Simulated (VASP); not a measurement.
# A slab model of a few sheets of CdBr2, part 2 of 3

How does a few sheets of CdBr2 behave as a surface?

VASP 6.6.1; LDA; plane waves and PAW (Br, Cd).

So far. Step 2 (Relaxing the slab): The run ended after 3 ionic steps, 0.007 eV below its first step, once the forces on the free atoms met EDIFFG = -0.03.

**3. Potential and states of the slab**

A static run writes the electrostatic potential without exchange and correlation (LVHAR), which is flat in the vacuum and gives the level to count from. The dipole correction cancels the field that unlike faces would set up across the vacuum.

Contents of INCAR:

```
SYSTEM = CdBr2
PREC = Normal
ENCUT = 300
EDIFF = 1E-06
NELM = 120
ISMEAR = 0
SIGMA = 0.05
LREAL = .FALSE.
ALGO = Fast
GGA = CA
NBANDS = 61
LORBIT = 11
LWAVE = .TRUE.
LCHARG = .TRUE.
IDIPOL = 3
LDIPOL = .TRUE.
DIPOL = 0.5 0.5 0.5
LVHAR = .TRUE.
LVACPOTAV = .TRUE.
LELF = .TRUE.
NEDOS = 1500
```

Contents of POSCAR:

```
CdBr2
1.0
    3.9500000000      0.0000000000      0.0000000000
   -1.9750000000      3.4208003450      0.0000000000
    0.0000000000      0.0000000000     30.5583333332
Br Cd
6 3
Direct
    0.6666666670      0.3333333330      0.7538681228
    0.3333333330      0.6666666670      0.6532685701
    0.0000000000      0.0000000000      0.5503845604
    0.6666666670      0.3333333330      0.4496154396
    0.3333333330      0.6666666670      0.3467314299
    0.0000000000      0.0000000000      0.2461318772
    0.0000000000      0.0000000000      0.7036820796
    0.3333333330      0.6666666670      0.5000000000
    0.6666666670      0.3333333330      0.2963179204
```

Contents of KPOINTS:

```
Automatic mesh
0
Gamma
9 9 1
0 0 0
```

Contents of KPOINTS_OPT:

```
Line mode
14
Line-mode
Reciprocal
  0.00000000   0.00000000   0.00000000 GAMMA
  0.50000000   0.00000000   0.00000000 M

  0.50000000   0.00000000   0.00000000 M
  0.33333333   0.33333333   0.00000000 K

  0.33333333   0.33333333   0.00000000 K
  0.00000000   0.00000000   0.00000000 GAMMA
```

The projector-augmented-wave data sets are Br and Cd (LDA family, release 64).

On the command line:

```
mpirun -np 4 vasp_std
```

The log of the run:

```text
[banner, memory and clock lines left out]
running    4 mpi-ranks, on    1 nodes
 distrk:  each k-point on    4 cores,    1 groups
 distr:  one band on    1 cores,    4 groups

 POSCAR found type information on POSCAR BrCd
 POSCAR found :  2 types and       9 ions
 LDA part: xc-table for (Slater(with rela. corr.)+CA(PZ))
 , standard interpolation
|                                                                             |
|           W    W    AA    RRRRR   N    N  II  N    N   GGGG   !!!           |
|           W    W   A  A   R    R  NN   N  II  NN   N  G    G  !!!           |
|           W    W  A    A  R    R  N N  N  II  N N  N  G       !!!           |
|           W WW W  AAAAAA  RRRRR   N  N N  II  N  N N  G  GGG   !            |
|           WW  WW  A    A  R   R   N   NN  II  N   NN  G    G                |
|           W    W  A    A  R    R  N    N  II  N    N   GGGG   !!!           |
|                                                                             |
|     The number of bands has been changed from the values supplied in        |
|     The orbitals not found in the WAVECAR file will be initialized with     |
|     random numbers, which is usually adequate. For correlated               |
|     calculations, however, you should redo the groundstate calculation.     |
|     I found NBANDS = 61. Now, NBANDS = 64.                                  |
|                                                                             |

 POSCAR, INCAR and KPOINTS ok, starting setup
 FFT: planning ... GRIDC
 FFT: planning ... GRID_SOFT
 FFT: planning ... GRID
 WAVECAR not read
 entering main loop
       N       E                     dE             d eps       ncg     rms          rms(c)
DAV:   1     0.433440438948E+03    0.43344E+03   -0.24698E+04  1624   0.660E+02
DAV:   2     0.102995579510E+02   -0.42314E+03   -0.40577E+03  1936   0.204E+02
DAV:   3    -0.254075211912E+02   -0.35707E+02   -0.35381E+02  1848   0.555E+01
DAV:   4    -0.259940710549E+02   -0.58655E+00   -0.58602E+00  1792   0.762E+00
DAV:   5    -0.260016116613E+02   -0.75406E-02   -0.75402E-02  1840   0.864E-01    0.139E+01
RMM:   6    -0.248404218795E+02    0.11612E+01   -0.14628E+00  1564   0.357E+00    0.111E+01
RMM:   7    -0.247548484049E+02    0.85573E-01   -0.81681E-01  1729   0.238E+00    0.111E+00
RMM:   8    -0.246851451576E+02    0.69703E-01   -0.10644E-01  1659   0.863E-01    0.458E-01
RMM:   9    -0.246844473770E+02    0.69778E-03   -0.23124E-02  1822   0.364E-01    0.136E-01
RMM:  10    -0.246841132426E+02    0.33413E-03   -0.11650E-03  1918   0.126E-01    0.761E-02
RMM:  11    -0.246844330857E+02   -0.31984E-03   -0.31596E-04  1911   0.543E-02    0.185E-02
RMM:  12    -0.246844951680E+02   -0.62082E-04   -0.38199E-05  1934   0.203E-02    0.744E-03
RMM:  13    -0.246846387143E+02   -0.14355E-03   -0.37118E-05  1861   0.138E-02    0.771E-03
RMM:  14    -0.246846757494E+02   -0.37035E-04   -0.12532E-05  1789   0.779E-03    0.274E-03
RMM:  15    -0.246847151686E+02   -0.39419E-04   -0.73204E-06  1755   0.510E-03    0.327E-03
RMM:  16    -0.246847249107E+02   -0.97422E-05   -0.33800E-06  1662   0.329E-03    0.990E-04
RMM:  17    -0.246847260869E+02   -0.11761E-05   -0.55925E-07  1369   0.137E-03    0.807E-04
RMM:  18    -0.246847258496E+02    0.23727E-06   -0.16167E-07  1239   0.966E-04
|                                                                             |
|           W    W    AA    RRRRR   N    N  II  N    N   GGGG   !!!           |
|           W    W   A  A   R    R  NN   N  II  NN   N  G    G  !!!           |
|           W    W  A    A  R    R  N N  N  II  N N  N  G       !!!           |
|           W WW W  AAAAAA  RRRRR   N  N N  II  N  N N  G  GGG   !            |
|           WW  WW  A    A  R   R   N   NN  II  N   NN  G    G                |
|           W    W  A    A  R    R  N    N  II  N    N   GGGG   !!!           |
|                                                                             |
|     Did not find any points to average over, which means that no vacuum     |
|     field-free region was found. Please increase the size of  your cell     |
|     in the dimension of the dipole correction to obtain accurate            |
|     workfunction values.                                                    |
|                                                                             |

   1 F= -.24684726E+02 E0= -.24684726E+02  d E =-.446243E-11
 Start KPOINTS_OPT (optional k-point list driver)
k-point batch [1-12\42]
       N       E                     dE             ncg
DAV:   1    -0.192840324937E+04   -0.93732E+04     1640
DAV:   2    -0.716450918620E+04   -0.52361E+04     1936
DAV:   3    -0.762273616896E+04   -0.45823E+03     1832
DAV:   4    -0.763070644195E+04   -0.79703E+01     1784
DAV:   5    -0.763081262585E+04   -0.10618E+00     1824
DAV:   6    -0.763081488723E+04   -0.22614E-02     1840
DAV:   7    -0.763081494623E+04   -0.59004E-04     1816
DAV:   8    -0.763081494787E+04   -0.16362E-05     1512
DAV:   9    -0.763081494798E+04   -0.11050E-06     1104
[...]
k-point batch [37-42\42]
       N       E                     dE             ncg
DAV:   1     0.752615364695E+04   -0.19070E+04      816
DAV:   2     0.483564709994E+04   -0.26905E+04      984
DAV:   3     0.460053724299E+04   -0.23511E+03      904
DAV:   4     0.459659313004E+04   -0.39441E+01      928
DAV:   5     0.459653967855E+04   -0.53451E-01      920
DAV:   6     0.459653848772E+04   -0.11908E-02      944
DAV:   7     0.459653845613E+04   -0.31589E-04      912
DAV:   8     0.459653845522E+04   -0.91238E-06      776
 writing wavefunctions
```

Run time: 56 s. Hardware: 4 MPI ranks of Intel Xeon Platinum 8488C (Sapphire Rapids), shared host; peak memory 0.71 GiB; 3.5 min of CPU time.

Parts of OUTCAR (step 3):

```text
 Found     12 irreducible k-points:

   k-points           NKPTS =     12   k-points in BZ     NKDIM =     12   number of bands    NBANDS=     64

   NELECT =      78.0000    total number of electrons

 dipolmoment           0.000000      0.000000      0.000000 electrons x Angstroem

 E-fermi :  -2.6416

 k-point     1 :       0.0000    0.0000    0.0000
  band No.  band energies     occupation
    ...
     35      -2.9586      2.00000
     36      -2.9103      2.00000
     37      -2.9103      2.00000
     38      -2.8652      2.00000
     39      -2.8652      2.00000
     40      -0.0186      0.00000
     41       0.4257      0.00000
     42       0.9436      0.00000
     43       2.2200      0.00000
     44       2.2405      0.00000
    ...

 k-point     2 :       0.1111    0.0000    0.0000
  band No.  band energies     occupation
    ...
     35      -3.1713      2.00000
     36      -3.0693      2.00000
     37      -2.9825      2.00000
     38      -2.9228      2.00000
     39      -2.8674      2.00000
     40       0.4776      0.00000
     41       0.8016      0.00000
     42       1.1865      0.00000
     43       2.7021      0.00000
     44       2.7184      0.00000
    ...

  Total       -1.1295482     -1.1295482     -0.6471542      0.0000000      0.0000000      0.0000000
  in kB       -4.3828928     -4.3828928     -2.5110993      0.0000000      0.0000000      0.0000000
  external PRESSURE =      -3.7589616 kB  Pullay stress =       0.0000000 kB

 POSITION                                       TOTAL-FORCE (eV/Angst)
 -----------------------------------------------------------------------------------
      1.97500      1.14027     23.03695         0.000000      0.000000     -0.017100
     -0.00000      2.28053     19.96280         0.000000      0.000000      0.005145
      0.00000      0.00000     16.81883        -0.000000      0.000000     -0.006720
      1.97500      1.14027     13.73950         0.000000     -0.000000      0.006720
     -0.00000      2.28053     10.59553        -0.000000     -0.000000     -0.005145
      0.00000      0.00000      7.52138        -0.000000      0.000000      0.017100
      0.00000      0.00000     21.50335        -0.000000      0.000000     -0.022826
     -0.00000      2.28053     15.27917        -0.000000      0.000000      0.000000
      1.97500      1.14027      9.05498         0.000000     -0.000000      0.022826
 -----------------------------------------------------------------------------------
    total drift:                               -0.000000      0.000000      0.000001

  FREE ENERGIE OF THE ION-ELECTRON SYSTEM (eV)
  ---------------------------------------------------
  free  energy   TOTEN  =       -24.6847258496 eV

  energy  without entropy=      -24.6847258496  energy(sigma->0) =      -24.68472585

 vacuum level on the upper side and lower side of the slab         4.422         4.422

[... 8 parts as in an earlier step ...]

[... 6 further parts left out ...]
```

Numbers from this step:

```
electronic cycles                                 : 18
Fermi energy                                      : -2.642 eV
least gap on mesh and path                        : 2.846 eV
least direct gap on mesh and path                 : 2.847 eV
vacuum levels                                     : 4.422, 4.422 eV
ionisation potentials of the upper and lower face : 7.287, 7.287 eV
electron affinities of the upper and lower face   : 4.441, 4.441 eV
```

The electronic bands at the labelled points (eV, zero at the valence-band top; v1 is the highest filled band, c1 the lowest empty one):

| point | v4 | v3 | v2 | v1 | c1 | c2 | c3 | c4 |
| --- | --- | --- | --- | --- | --- | --- | --- | --- |
| Γ | -0.05 | -0.05 | 0.00 | 0.00 | 2.85 | 3.29 | 3.81 | 5.08 |
| 0.46 of the way | -0.18 | -0.15 | -0.10 | -0.02 | 4.11 | 4.18 | 4.23 | 5.79 |
| M | -0.29 | -0.18 | -0.08 | -0.08 | 3.41 | 3.67 | 3.93 | 5.61 |
| 0.46 of the way | -0.46 | -0.41 | -0.24 | -0.14 | 3.85 | 4.07 | 4.28 | 6.29 |
| K | -0.53 | -0.47 | -0.41 | -0.41 | 4.41 | 4.41 | 4.41 | 6.98 |
| 0.46 of the way | -0.52 | -0.43 | -0.23 | -0.02 | 4.28 | 4.37 | 4.44 | 6.61 |
| Γ | -0.05 | -0.05 | 0.00 | 0.00 | 2.85 | 3.29 | 3.81 | 5.08 |

Of the projections kept (Br, Cd), the largest for each band there; the rest of the weight can lie on other orbitals:

| point | v4 | v3 | v2 | v1 | c1 | c2 | c3 | c4 |
| --- | --- | --- | --- | --- | --- | --- | --- | --- |
| Γ | Br 0.89 | Br 0.89 | Br 0.89 | Br 0.89 | Br 0.53 | Br 0.56 | Br 0.59 | Cd 0.53 |
| M | Br 0.89 | Br 0.89 | Br 0.89 | Br 0.90 | Cd 0.61 | Cd 0.59 | Cd 0.57 | Br 0.60 |
| K | Br 0.90 | Br 0.90 | Br 0.90 | Br 0.90 | Cd 0.52 | Cd 0.52 | Cd 0.52 | Br 0.58 |
| Γ | Br 0.89 | Br 0.89 | Br 0.89 | Br 0.89 | Br 0.53 | Br 0.56 | Br 0.59 | Cd 0.53 |

The density of states has structure finer than the step of the table below, so its rows give means over 1 eV, whole bins alone (the curve runs from -12.0 to 10.8 eV). Peaks (eV: height): total -6.9: 64.9, -6.7: 98.1, -3.7: 14.9, -0.1: 19.7, 4.2: 11.9, 8.4: 18.4; Br p -1.7: 8.04, -1.5: 7.09, -0.9: 6.55, -0.6: 9.97, -0.4: 11.6, -0.2: 12.0, -0.1: 12.6; Cd d -6.9: 57.5, -6.7: 90.5.

Table of density of states by energy, zero at the valence-band top; means over each step; values in states/eV/cell:

| energy (eV) | total | Br p | Cd d |
| --- | --- | --- | --- |
| -8 | 0 | 0 | 0 |
| -7 | 29.6 | 0.472 | 26.9 |
| -6 | 0.436 | 0.00318 | 0.406 |
| -5 | 0 | 0 | 0 |
| -4 | 3.92 | 1.31 | 0.137 |
| -3 | 5.13 | 2.08 | 0.128 |
| -2 | 7.70 | 3.89 | 0.177 |
| -1 | 10.2 | 5.88 | 0.303 |
| 0 | 8.87 | 5.51 | 0.551 |
| 1 | 0 | 0 | 0 |
| 2 | 0 | 0 | 0 |
| 3 | 0.309 | 0.0566 | 0.00137 |
| 4 | 5.55 | 1.43 | 0.0225 |
| 5 | 0.202 | 0.0386 | 3.6e-4 |
| 6 | 3.69 | 0.235 | 0.00841 |
| 7 | 4.76 | 0.418 | 0.0198 |
| 8 | 10.3 | 0.814 | 0.151 |
| 9 | 9.82 | 0.839 | 0.219 |
| 10 | 9.40 | 1.03 | 0.180 |

The planar average of the electrostatic potential oscillates, so the rows of the table below give means over windows of 2.56 Å about each position, cut where the curve ends. Its maxima inside the range that stand out by 2 % of the span (Å: eV): 8.5: -0.299, 9.6: -0.261, 12.1: 6.59, 14.7: -0.262, 15.8: -0.262, 18.4: 6.59, 21.0: -0.261, 22.0: -0.299. Its minima: 7.6: -5.53, 9.1: -0.705, 10.5: -5.49, 13.9: -5.49, 15.3: -0.695, 16.7: -5.49, 20.1: -5.49, 21.5: -0.705, 22.9: -5.53.

Zero at the Fermi level. Table of planar average of the electrostatic potential by height; means over each step:

height (Å), planar average of the electrostatic potential (eV) and a bar from the least value:
```
     1.28       7.07 ##############################
     3.84       7.07 ##############################
     6.40       3.06 ################
     8.96      -1.64 
    11.52       1.92 ############
    14.08      -1.73 
    16.64      -1.34 #
    19.20       1.33 ##########
    21.76      -1.74 
    24.32       3.85 ###################
    26.88       7.07 ##############################
    29.44       7.07 ##############################
```

Density of states in the PAW spheres, an atom over height of the layer and energy from the Fermi level.

Ten even steps from '0' (0.00 states/eV) to '9' (2.01 states/eV), each cell a mean:
```
000000000
000000000
000000000
517818715
929717929
716616617
504404405
303303303
504515405
515414515
303414303
202202202
102202201
202202202
101101101
000101000
222222222
343333343
011111110
000000000
000000000
000000000
```
Columns: height of the layer (Å) from 7.5 to 23 (not evenly spaced); rows upwards: energy from the Fermi level (eV) from -4.9 to 0.5.

Valence density in the ca plane at fractional y = 0.000, with atoms of Br and Cd within 0.2 Å of it. It is the smooth field of the valence electrons, not physical close to the nuclei.

Values in units of 1e-1 e/Å³, 6 rows by 16 columns, each cell a mean:
```
0.0 0.0 0.0 0.0 0.0 0.2 5.8 8.7 4.7 0.5 0.3 0.1 0.1 0.3 0.4 3.1
0.0 0.0 0.0 0.0 0.0 0.1 1.6 4.7 2.1 1.2 1.3 0.5 0.4 1.2 1.2 1.7
0.0 0.0 0.0 0.0 0.0 0.0 0.3 0.8 1.8 2.6 3.2 1.0 0.7 3.0 2.7 2.0
0.0 0.0 0.0 0.0 0.0 0.0 0.4 1.3 1.7 2.2 2.7 0.9 0.6 2.5 2.3 1.8
0.0 0.0 0.0 0.0 0.0 0.1 2.7 7.4 2.7 0.9 0.9 0.3 0.3 0.8 0.9 2.0
0.0 0.0 0.0 0.0 0.0 0.3 6.6 5.9 5.4 0.4 0.2 0.1 0.1 0.2 0.3 3.5
```
Columns run along c (16.0 Å, from fractional 0.01 to 0.53 of the cell), rows up along a (4.0 Å). Atoms in or near the plane, at fractional coordinates: Br at (0.25, 0.00).

ELF in the ca plane at fractional y = 0.000, with atoms of Br and Cd within 0.2 Å of it. It is the smooth field of the valence electrons, not physical close to the nuclei.

Ten even steps from '0' (0.00) to '9' (0.90), each cell a mean:
```
00000000000025358998789841000000000000000158
00000000000000136899998620011110000111100137
00000000000000145688885211134542001345421113
00000000000000001234432111257874002677641111
00000000000002000000011111268885102788741111
00000000000002000012211111258875102688741111
00000000000000012467763111246653001466531112
00000000000011135899997411123321000123210125
00000000000012257999899730000000000000000158
00000000000001258998579841000000000000000269
```
Columns run along c (16.0 Å, from fractional 0.01 to 0.53 of the cell), rows up along a (4.0 Å). Atoms in or near the plane, at fractional coordinates: Br at (0.25, 0.00).

Electrostatic potential energy in the ca plane at fractional y = 0.000, with atoms of Br and Cd within 0.2 Å of it. With pseudopotentials it is smooth inside the atoms' cores, unlike the true potential.

Ten even steps from '0' (-31 eV) to '9' (4 eV), each cell a mean:
```
99999999999999999710002799999999999999999985
99999999999999999851016899999999999999999988
99999999999999999988788888999999999999998888
99999999999999999999998888888899999988888888
99999999999999999999998777888889999988887778
99999999999999999999998877888899999988888778
99999999999999999998888888888999999998888888
99999999999999999985358899999999999999999988
99999999999999999830004899999999999999999987
99999999999999999700001799999999999999999984
```
Columns run along c (16.0 Å, from fractional 0.01 to 0.53 of the cell; values clipped at the 3rd and 97th percentile), rows up along a (4.0 Å). Atoms in or near the plane, at fractional coordinates: Br at (0.25, 0.00).

The density of states holds every band computed, so its fall toward the upper end of the range is no gap.

The map of layer states is cut here 0.5 eV above the Fermi level, so it leaves out the states above that, and it starts at -5 eV, leaving out a taller peak below that would set the scale.

The vacuum level lies 7.29 eV above the highest filled level at the upper face; both faces agree, as the slab has next to no dipole.

The program found no field-free point at its default tolerance, but its printed level agrees with the flat part of the planar average.

(Part 2 of 3 ends here.)

[Lines on the potential files, build, host, timing and source positions are cut from VASP's logs without a mark.]

[Logs are printed without paths, hosts, clocks, repeated set-up lines and the standing remarks that a program may print on its own settings, such as how far it seeks lower states.]

[Hosts, paths, dates, database ids (printed as entryN), source tags and the programs' standing remarks are cut or masked in the printed files.]

[In band tables of VASP the shares of atoms and orbitals are scaled to a sum of 1 inside the atoms' spheres.]

[Runs that stopped without an error message from VASP are left out.]
